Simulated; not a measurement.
# ScTe (antiNiAs): zero-pressure volume and bulk modulus with PBE + D4

An exercise on one series of results from a longer session: the logs are not shown, and one member is left open.

Computed with an electronic-structure code (DFT PBE + D4, scalar-relativistic, plane waves, PAW, unless a step's input says otherwise).

3 further runs of the same task are left out: 3 set aside as unsound or not needed. Runs told in other sessions of the task aren't counted.

**Starting point**

The structure is hexagonal, space group P6_3/mmc (No. 194). The conventional cell has a = 3.933 Å, b = 3.933 Å, c = 7.397 Å, α = 90.00°, β = 90.00°, γ = 120.00°. Sc (site symmetry -6m2) has 6 Te at 2.93 Å in its first shell of neighbours. Te (site symmetry -3m) is surrounded by 6 Sc at 2.93 Å.

Structure file:

```xyz
4
Lattice="3.9333 0.0000 0.0000 -1.9667 3.4064 0.0000 0.0000 0.0000 7.3966" Properties=species:S:1:pos:R:3 pbc="T T T"
Sc    0.0000    2.2709    1.8492
Sc    1.9667    1.1355    5.5475
Te    0.0000    0.0000    0.0000
Te    0.0000    0.0000    3.6983
```

An earlier run on this cell at PBE gave 2.73 GPa at 24.776 Å³/atom (6×6×4 mesh), a metal on this mesh.

The first run:

The input, input.yaml:

```yaml
crystal:
  lattice:
    - [3.933322455, 1.0e-10, 0.0]
    - [-1.9666612276, 3.4063571673, 0.0]
    - [0.0, 0.0, 7.3966392448]
  atoms:
    - { symbol: Sc, position: [0.3333333333, 0.6666666667, 0.25] }
    - { symbol: Sc, position: [0.6666666667, 0.3333333333, 0.75] }
    - { symbol: Te, position: [0.0, 0.0, 0.0] }
    - { symbol: Te, position: [0.0, 0.0, 0.5] }
basis:
  ecutwfc: 420
  ecutrho_ratio: 4
kpoints:
  mp_grid: { grid: [6, 6, 4] }
hamiltonian:
  xc: pbe
  dispersion: d4
scf:
  occupations: { method: gaussian, width: 0.05 }
output:
  forces: true
  stress: true
  eigenvalues: true
relax:
  f_tol: 0.02
  max_steps: 40
  cell: { stress_tol: 0.2, fix: [volume] }
```

The run is started by

```
> dft run input.yaml --threads 4 --pin off --max-ram 8192MiB --backend cpu --events-out ev --progress --plain --runs-dir out
```

Steps of the session up to this table: At the given cell; Stepping to 24.875 Å³/atom; Stepping to 24.784 Å³/atom; Volume × 0.98 of the new zero; Volume × 1.02 of the new zero; Volume × 0.96 of the new zero; Volume × 1.04 of the new zero.

One of the session's tables, all rows but one given; the rest of the session is left out.

It belongs to the step «Energy and pressure against volume». 

```
volume (Å³/atom)  energy (meV/atom)  pressure (GPa)
          23.793               9.05            3.04
          24.289                  ?               ?
          24.784               0.00            0.00
          25.280               2.06           -1.29
          25.776               7.94           -2.47
```

Estimate the missing values for volume (Å³/atom) = 24.289.

Worked estimate for «energy (meV/atom)». A straight line through the neighbours (23.793, 9.05) and (24.784, 0.00) gives 9.05 + (0.00 − 9.05) × (24.289 − 23.793) / (24.784 − 23.793) = 4.52; a parabola fitted to 3 rows on both sides gives 2.33.

The run gave: energy (meV/atom): 2.18; pressure (GPa): 1.44. In «energy (meV/atom)» the line misses by +2.34 and the parabola by +0.15.

Cost: 8 of the runs behind this (inputs of 4 atoms) took 3 to 14 s of wall time each (median 3.7 s), on 4 threads of Arm Neoverse V1. For example: PBE fixed-volume relaxation, 14 s. The hosts were shared with other jobs. The program was a development build.
